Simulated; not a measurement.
An input:

```yaml
crystal:
  lattice:
    - [2.9904154326, -1.7803105115, 0.1722548513]
    - [2.9904154326, 1.7803105115, 0.1722548513]
    - [-1.2231336987, 0.0, 6.6948962578]
  atoms:
    - { symbol: F, position: [0.9217777019, 0.5857884117, 0.0939778158] }
    - { symbol: F, position: [0.4142115883, 0.0782222981, 0.4060221842] }
    - { symbol: F, position: [0.0782222981, 0.4142115883, 0.9060221842] }
    - { symbol: F, position: [0.5857884117, 0.9217777019, 0.5939778158] }
hamiltonian:
  xc: pbesol
  pseudopotentials:
    kind: paw
    paw:
      F: "pseudopotentials/F.paw"
basis:
  ecutwfc: 420
  fft_grid_basis: typed
kpoints:
  mp_grid: { grid: [10, 10, 5], shift: [0, 0, 0] }
magnetization:
  spin_polarized: false
scf:
  occupations: { method: fermi_dirac, width: 0.05 }
```

Terminal output

```
Warning: the record states the generating functional pbe (its physics header spells it `PBE`), which answers neither for hamiltonian.xc's functional nor for the pbesol family's — results may be inconsistent (PPs are generated against a specific XC)
Engine: dft, aarch64-unknown-linux-gnu
Pseudopotentials: kind: paw
Pseudopotential: F, paw, valence charge 7, recommended cutoff 420 eV (normal) 
Functional definition: PBEsol
  exchange = pbesol_x
  correlation = pbesol_c
Crystal: 4 atoms, lattice volume = 72.036 Å³
Basis set: ecut = 420 eV, 1395 PW (Γ)
Bands: 18, of which v1, the nominal top of the filled ones, is band 14 counted from 1 (13 counted from 0)
Symmetry: 4 space group operations
Space group: C2/c (ITA 15), of the structure as read, at distance tolerance 4.2e-5 Å
k-points: 141 of 500
Non-local potential: F, projectors of the file, l = 0: 2, l = 1: 2, l = 2: 1
PAW form: soft (Blöchl's): semilocal exchange-correlation on the pseudo side does not see the compensation charge
PAW frozen core: F, regenerated for the run's functional, and the local potential with it (the file was generated under x = pbe(κ = 0.804, μ = 0.2195149727645171), c = pbe(β = 0.06672455060314922))
PAW one-centre angular grid: F, 110 points (default); XC on 64 Gauss nodes
Initial density: superposition of atomic densities (neutral atoms: chi_scale 0, normalization atom), corrected by the library's trained network
Initial wavefunctions: pseudopotential atomic-orbital guess
Functional: x = pbesol(κ = 0.804, μ = 0.12345679012345678), c = pbesol(β = 0.046)
SCF iter   1: F=—  HF=-3190.647168 eV  |F-HF|=—  |Δ(HF+E_count)|=         —  Δρ=8.97e-3  dr2=2.75e-2  ethr=1.77e-3  ⟨swp⟩=4.9  Hψ=11706  notcnv=0
SCF iter   2: F=—  HF=-3190.637994 eV  |F-HF|=—  |Δ(HF+E_count)|=   9.17e-3  Δρ=1.71e-3  dr2=9.67e-4  ethr=9.82e-5  ⟨swp⟩=2.7  Hψ=5916  notcnv=0
SCF iter   3: F=—  HF=-3190.638238 eV  |F-HF|=—  |Δ(HF+E_count)|=   2.44e-4  Δρ=5.79e-4  dr2=7.68e-5  ethr=3.45e-6  ⟨swp⟩=2.1  Hψ=3944  notcnv=0
SCF iter   4: F=—  HF=-3190.638373 eV  |F-HF|=—  |Δ(HF+E_count)|=   1.35e-4  Δρ=4.65e-5  dr2=1.41e-6  ethr=2.74e-7  ⟨swp⟩=2.8  Hψ=4970  notcnv=0
SCF iter   5: F=—  HF=-3190.638375 eV  |F-HF|=—  |Δ(HF+E_count)|=   2.31e-6  Δρ=1.41e-5  dr2=1.23e-7  ethr=5.04e-9  ⟨swp⟩=2.6  Hψ=4067  notcnv=0
SCF iter   6: F=-3190.638376 eV  HF=-3190.638376 eV  |F-HF|=5.41e-9  |Δ(HF+E_count)|=   3.49e-7  Δρ=1.71e-6  dr2=2.09e-9  ethr=3.57e-10  ⟨swp⟩=2.0  Hψ=5076  notcnv=0
SCF 1 converged in 6 iterations: F = -3190.638376 eV  dr2 = 2.09e-9
SCF converged after 6 iterations
Free energy (F): -3190.638376 eV
Harris-Foulkes:  -3190.638376 eV  (|F-HF|=5.41e-9)
Internal energy: -3190.638376 eV  (E = F + TS)
E sigma→0 (E₀):  -3190.638376 eV
Fermi energy:    -2.582840 eV
--- Per-component energies (eV) ---
  E_band       = -347.342611
  E_kinetic    = 806.857103
  E_local      = -3006.336135  (includes V_loc(G=0)·N_el)
  E_nonlocal   = 294.963625
  E_hartree    = 1104.718103
  E_xc         = -307.464046
  E_vxc        = -396.003603  (∫ρ·V_xc dr)
  E_paw        = -769.040352  (= ΣΔE_a)
  E_vpaw       = -256.267955  (= ΣTr[D̂ρ^β])
  E_aug_tail   = 0.008079  (compensation charges beyond the density's cutoff)
  E_ewald      = -1314.514524
  E_core_change = 0.169771  (= ΣΔE_core)
  E_smearing   = -0.000000  (= −TS)
  E_closure    = 0.000000  (closes the sum)
  Σ components = -3190.638376   (vs F -3190.638376, Δ=0.00e0)
```

Timing: the run behind this (4 atoms in its input) needed 3.2 s of wall time on 2 threads of Arm Neoverse V1. The host was shared with other jobs. The program was a development build.
